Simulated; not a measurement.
**Ti2Cd, a strained cell with displaced atoms**

```
Ti Cd
1.0
     0.03557    2.86058   -0.02125
     2.93412    0.03557   -0.00007
     1.48500    1.49784   -6.97033
Ti Cd
2 1
Direct
  0.35278 0.32244 0.32505
  0.76805 0.78690 0.62189
  0.87266 0.97999 0.98343
```

The numbers come from plane-wave PAW DFT: PBEsol, non-collinear spin, 420 eV, 6×6×3 (shifted by 0.5, 0, 0.5 steps) k points, gaussian occupations (width 0.023 eV). Nothing was relaxed.

The state carries no moments; the state need not be the lowest.

Q: What does the stress say?

A: The pressure is -6.4 GPa (compression positive), so with the atoms held at these fractions the cell would first shrink; the forces are large, so a full relaxation may end otherwise. The principal stresses -9.7, -7.3, -2.2 GPa differ, so its shape would change too.

Q: Give the Bader charges.

A: Bader charges in e: Ti +0.27 to +0.32, Cd -0.60. In the mean Ti gives up most and Cd takes most.

Q: What is the formation energy?

A: 0.10 eV an atom against the elements' usual phases (free molecules for gases, crystals otherwise, with no correction for O₂ or N₂), so at this geometry it isn't bound against them. Relaxing would lower it.

Q: Is there a gap?

A: It is a metal, with about 3.2 states/eV a cell as the mean within 0.25 eV of the Fermi level, mostly Ti d (79 %).

Q: Describe some of the short contacts.

A: Ti–Ti at 2.67 Å: least valence density 0.25 e/Å³ and ELF 0.18 there. Cd–Cd at 2.86 Å: least valence density 0.23 e/Å³ and ELF 0.20 there. Ti–Cd at 2.88 Å: least valence density 0.20 e/Å³ and ELF 0.21 there. Both are smooth PAW fields, read partly inside the augmentation spheres.

Q: Where is the largest force?

A: The largest is on Ti2: 1.22 eV/Å, components (-0.82, -0.75, 0.50). It makes 105° with the line to a nearest neighbour, Ti1 at 2.67 Å.

Origin: a strained cell with displaced atoms, so it need not be a known compound. Caveats: the k mesh is coarse if the cell is a metal.

Run time: the run behind this (3 atoms in its input) took 49 s (wall time) on 2 threads of Arm Neoverse V2, with a peak memory of 0.59 GiB. The command was `dft run input.yaml --threads 2 --pin off --max-ram 5120MiB --backend cpu --events-out ev --progress --plain --runs-dir out`. The host was shared, and the program was a development build.
